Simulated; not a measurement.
## Stability checks on a candidate for SbTeS

The cell was found from a structure generator's guess, not taken from experiment.

Method: DFT PBE, scalar-relativistic, plane waves, PAW. Settings of the last relaxation (3-atom cell): 420 eV, 12×12×8 k points, Gaussian smearing of 0.10 eV, no spin polarisation.

```cif
data_structure
_symmetry_space_group_name_H-M 'P3m1'
_symmetry_Int_Tables_number 156
_cell_length_a 3.9423
_cell_length_b 3.9423
_cell_length_c 6.5503
_cell_angle_alpha 90.000
_cell_angle_beta 90.000
_cell_angle_gamma 120.000
_cell_volume 88.16
loop_
_atom_site_label
_atom_site_type_symbol
_atom_site_symmetry_multiplicity
_atom_site_Wyckoff_symbol
_atom_site_fract_x
_atom_site_fract_y
_atom_site_fract_z
_atom_site_occupancy
Sb1 Sb 1 a 0.00000 0.00000 0.31407 1
Te1 Te 1 b 0.33333 0.66667 0.60378 1
S1 S 1 c 0.66667 0.33333 0.08215 1
```

Formation energies are uncorrected and refer to the elements' standard structures at the same level.

Question: These tests were run: energy against the elements; phonons on a 2×2×1 q mesh. What do they show?

Answer:

```json
{"test": "energy against the elements", "result": "−0.01 eV/atom"}
{"test": "phonons on a 2×2×1 q mesh", "result": "no imaginary mode on the mesh, but the interpolation dips to 13i cm⁻¹ between its points"}
```

It fails none of these tests outright. Other phases of the system weren't compared here, so this isn't yet thermodynamic stability. Undecided within the accuracy: energy against the elements and phonons on a 2×2×1 q mesh.

The k mesh leaves some 4 meV/atom of noise in the energy of each metallic cell. No dispersion correction is applied, so the spacing and binding between layers, chains or molecules are poorly described. These runs have no spin–orbit coupling, which can matter for Sb and Te. An odd number of electrons in the primitive cell allows no gap without spin; a larger cell or a magnetic state could open one. The cell is a metal run without spin; a magnetic state may lie lower. The reference forms of S and Te are held partly by dispersion forces, which this level lacks. The run for the phonons used a 12×12×8 k mesh and Fermi–Dirac smearing of 0.15 eV.

Wall times with 3 atoms in the input, where recorded: PBE single point, 3.4 s; PBE cell relaxation (3 runs), 27 s to 7 min each. They ran on one thread of Intel Xeon Platinum 8375C (Ice Lake). Launch command: `dft run input.yaml --threads 1 --pin off --max-ram 2560MiB --backend cpu --events-out ev --progress --plain --runs-dir out`. Each time covers all that its run computed. The hosts were shared, so the times are rough. The program was a development build.
